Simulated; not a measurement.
## Mg3ZrN2: competing structures

These are results of an electronic-structure code, DFT PBE, scalar-relativistic, plane waves, PAW, not measurements. Settings: cutoff 420 eV, Γ-centred meshes spaced at most about 0.3 Å⁻¹, and about 0.25 Å⁻¹ or finer for metals (2π included), Gaussian smearing. No spin polarisation.

Energies over the elements count from the elements' standard structures at the same level (N₂ as a molecule), with no fitted energy shifts.

All energies are static (0 K, no zero-point motion). Larger cells and other orderings weren't all tried, so the list isn't exhaustive. For metals, differences of a few meV/atom aren't resolved.

Invented guesses were relaxed alike, and ends that match in structure were merged. ΔE counts from the first row. Coordination counts N atoms around Mg and Zr (those within 1.25 times the shortest such distance or 1.15 times the sum of covalent radii, 1.27 where that leaves under three; a plus sign parts nearer from farther groups; the shortest distance is added where it exceeds 1.18 times the sum of covalent radii; a slash parts the counts of unlike sites). The ends were matched against large subsets of the Crystallography Open Database and the Materials Project, so a missing match doesn't prove that a structure is unreported.

```csv
#,reached from,type and space group,atoms,Å³/atom,coordination,ΔE (meV/atom),gap on mesh (eV),in databases
1,a cell proposed by chemical analogy,P-3m1 (No. 164),6,15.4,"Mg 3/6+6 from 4.3 Å, Zr 6",0,0.00,no match
2,a cell proposed by chemical analogy,R-3m (No. 166),6,15.3,"Mg 2 from 3.8 Å/3, Zr 6",2,0.00,no match
3,a cell proposed by chemical analogy,P-6m2 (No. 187),6,15.3,"Mg 3/6+6 from 4.3 Å, Zr 6",70,0.00,no match
```

The first two are tied within the noise. The first: Space group P-3m1 (No. 164), trigonal, a = 3.213 Å, c = 10.314 Å. Mg on a site of symmetry 3m is surrounded by 3 N at 2.23 Å, 3 Zr at 3.13 Å and 9 Mg at 3.21–3.22 Å; around Mg on a site of symmetry -3m lie 12 Mg at 3.21–3.22 Å; Zr has 6 N at 2.26 Å, 6 Mg at 3.13 Å and 6 Zr at 3.21 Å; N is surrounded by 3 Mg at 2.23 Å and 3 Zr at 2.26 Å. Its energy over the elements is −0.84 eV/atom. A negative formation energy is needed for stability but isn't enough: competing phases decide. An observed structure of this formula, if there is one, may be missing.

```
CELL_PARAMETERS angstrom
3.21324 0.00000 0.00000
-1.60662 2.78275 0.00000
0.00000 0.00000 10.31445
ATOMIC_POSITIONS crystal
Mg 0.66667 0.33333 0.24472
Mg 0.33333 0.66667 0.75528
Mg 0.00000 0.00000 0.50000
Zr 0.00000 0.00000 0.00000
N 0.33333 0.66667 0.12513
N 0.66667 0.33333 0.87487
```

The second: Space group R-3m (No. 166), trigonal, a = 3.210 Å, c = 30.861 Å. Mg on a site of symmetry 3m is surrounded by 3 N at 2.22 Å, 3 Zr at 3.13 Å and 9 Mg at 3.21 Å; around Mg on a site of symmetry -3m lie 12 Mg at 3.21 Å; around Zr lie 6 N at 2.26 Å, 6 Mg at 3.13 Å and 6 Zr at 3.21 Å; N is surrounded by 3 Mg at 2.22 Å and 3 Zr at 2.26 Å. Counting N atoms around Mg and Zr, the first has Mg 3/6+6 from 4.3 Å, Zr 6 and the second has Mg 2 from 3.8 Å/3, Zr 6. Cells relaxed within their symmetry can be saddle points.

```cif
data_structure
_symmetry_space_group_name_H-M 'P 1'
_symmetry_Int_Tables_number 1
_cell_length_a 10.4524
_cell_length_b 10.4524
_cell_length_c 10.4524
_cell_angle_alpha 17.665
_cell_angle_beta 17.665
_cell_angle_gamma 17.665
_cell_volume 91.79
loop_
_atom_site_label
_atom_site_type_symbol
_atom_site_fract_x
_atom_site_fract_y
_atom_site_fract_z
_atom_site_occupancy
Mg1 Mg 0.74839 0.74839 0.74839 1
Mg2 Mg 0.25161 0.25161 0.25161 1
Mg3 Mg 0.50000 0.50000 0.50000 1
Zr1 Zr 0.00000 0.00000 0.00000 1
N1 N 0.62462 0.62462 0.62462 1
N2 N 0.37538 0.37538 0.37538 1
```
